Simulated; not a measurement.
**Ca3Pd2: from a trial structure to a relaxed crystal**

Theory: DFT PBE, scalar-relativistic, plane waves, PAW. Cutoff 420 eV, Γ-centred k mesh, Gaussian smearing, no spin polarisation in the final step.

The start puts Ca3Pd2 on the anti-corundum structure type (R-3c, No. 167), with Pd in place of Al, Ca in place of O, at a guessed volume.

```xyz
10
Lattice="3.4669 2.0016 6.3103 -3.4669 2.0016 6.3103 0.0000 -4.0033 6.3103" Properties=species:S:1:pos:R:3 pbc="T T T"
Ca   -1.3434   -2.0016    7.8879
Ca    2.4052   -0.1626    7.8879
Ca   -1.0617    2.1643    7.8879
Ca    1.3434    2.0016   11.0430
Ca   -2.4052    0.1626   11.0430
Ca    1.0617   -2.1643   11.0430
Pd    0.0000    0.0000   16.1326
Pd    0.0000    0.0000   12.2638
Pd    0.0000    0.0000    2.7984
Pd    0.0000    0.0000    6.6671
```

Cell and atoms relax at zero pressure; the relaxation can't lower the symmetry of the start. After a coarse first stage the cell is made exact in the group found at 0.06 Å.

Formation energies are uncorrected and refer to the elements' standard structures at the same level.

(1) Describe the relaxed structure.

(2) What are its volume, energy, density and gap?

Answers

(1) It keeps R-3c (No. 167). The result has the corundum structure. Conventional cell: a = 7.180 Å, c = 19.433 Å. Ca has 4 Pd at 2.92–2.95 Å; Pd is coordinated by 1 Pd at 2.84 Å and 6 Ca at 2.92–2.95 Å.

```cif
data_structure
_symmetry_space_group_name_H-M 'R-3c:H'
_symmetry_Int_Tables_number 167
_cell_length_a 7.1797
_cell_length_b 7.1797
_cell_length_c 19.4330
_cell_angle_alpha 90.000
_cell_angle_beta 90.000
_cell_angle_gamma 120.000
_cell_volume 867.54
loop_
_atom_site_label
_atom_site_type_symbol
_atom_site_symmetry_multiplicity
_atom_site_Wyckoff_symbol
_atom_site_fract_x
_atom_site_fract_y
_atom_site_fract_z
_atom_site_occupancy
Ca1 Ca 18 e 0.35576 0.00000 0.25000 1
Pd1 Pd 12 c 0.00000 0.00000 0.32303 1
```

(2) The volume per atom is 28.92 Å³, the density is 3.83 g/cm³ and the energy over the elements is -0.52 eV/atom. The gap on the 6×6×6 mesh is 0 eV (a metal).

The final run used a 6×6×6 mesh on its 10-atom cell and 0.10 eV smearing. For metals, differences of a few meV/atom aren't resolved. A structure relaxed within its symmetry needn't be a true minimum.

Cost: 3 runs of about 5.6 core-minutes in all, on AMD EPYC 7R43 (Zen 3) (shared hosts).